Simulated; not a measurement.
Magnetic orders of a CrC2 cell

These are results of DFT PBE, scalar-relativistic, plane waves, PAW, not measurements. Cutoff 420 eV, Γ-centred meshes of about 0.25 Å⁻¹ or finer for metals and 0.3 Å⁻¹ for insulators (2π included), Gaussian smearing. Collinear spin where magnetic atoms keep a moment.

The cell below was relaxed from parallel moments. Cell and atoms were then relaxed again from each of the other starts listed; signs follow the order of the atoms, and wave vectors are in units of this cell's reciprocal vectors.

```
CELL_PARAMETERS angstrom
2.53176 0.00000 0.00000
-1.26588 2.19257 0.00000
0.00000 0.00000 9.99095
ATOMIC_POSITIONS crystal
Cr 0.66667 0.33333 0.39698
Cr 0.33333 0.66667 0.60302
C 0.00000 0.00000 0.20297
C 0.33333 0.66667 0.20380
C 0.00000 0.00000 0.79703
C 0.66667 0.33333 0.79620
```

#1. opposed moments in the cell: ↑ ↓ · · · ·
#2. cell doubled with wave vector (0, 0, ½), moments reversed in the second half
#3. no spin polarisation
#4. parallel moments

**Question.** Which order is lowest, and what are the energies and moments?

**Answer.** #2 (opposed moments up to 0.5 μB) is level with #4 within the noise.

```json
{"start": "#2", "ends with": "opposed", "ΔE (meV/atom)": "0", "largest site moment (μB)": "0.50", "net moment (μB/atom)": "0.00", "V (Å³/atom)": "9.24", "gap on mesh (eV)": "0.00", "group": "P-3m1"}
{"start": "#4", "ends with": "ferromagnetic", "ΔE (meV/atom)": "0", "largest site moment (μB)": "0.50", "net moment (μB/atom)": "0.18", "V (Å³/atom)": "9.24", "gap on mesh (eV)": "0.00", "group": "P-3m1"}
{"start": "#1", "ends with": "ferromagnetic", "ΔE (meV/atom)": "0", "largest site moment (μB)": "0.50", "net moment (μB/atom)": "0.18", "V (Å³/atom)": "9.24", "gap on mesh (eV)": "0.00", "group": "P-3m1"}
{"start": "#3", "ends with": "no moments", "ΔE (meV/atom)": "7", "largest site moment (μB)": "0.00", "net moment (μB/atom)": "0.00", "V (Å³/atom)": "9.24", "gap on mesh (eV)": "0.00", "group": "P-3m1"}
```

Only these collinear orders were computed (1 further start didn't finish or ended in doubt).

For metals, differences of a few meV/atom aren't resolved. No dispersion correction is applied, so the spacing and binding between layers, chains or molecules are poorly described.

Run times: 4 of the runs behind this (PBE cell relaxation; inputs of 6 to 12 atoms) needed 30 s to 1.8 min of wall time each, on one thread of Intel Xeon Platinum 8488C (Sapphire Rapids). Launch command: `dft run input.yaml --threads 1 --pin off --max-ram 2560MiB --backend cpu --events-out ev --progress --plain --runs-dir out`. The hosts were shared with other jobs. The program was a development build.
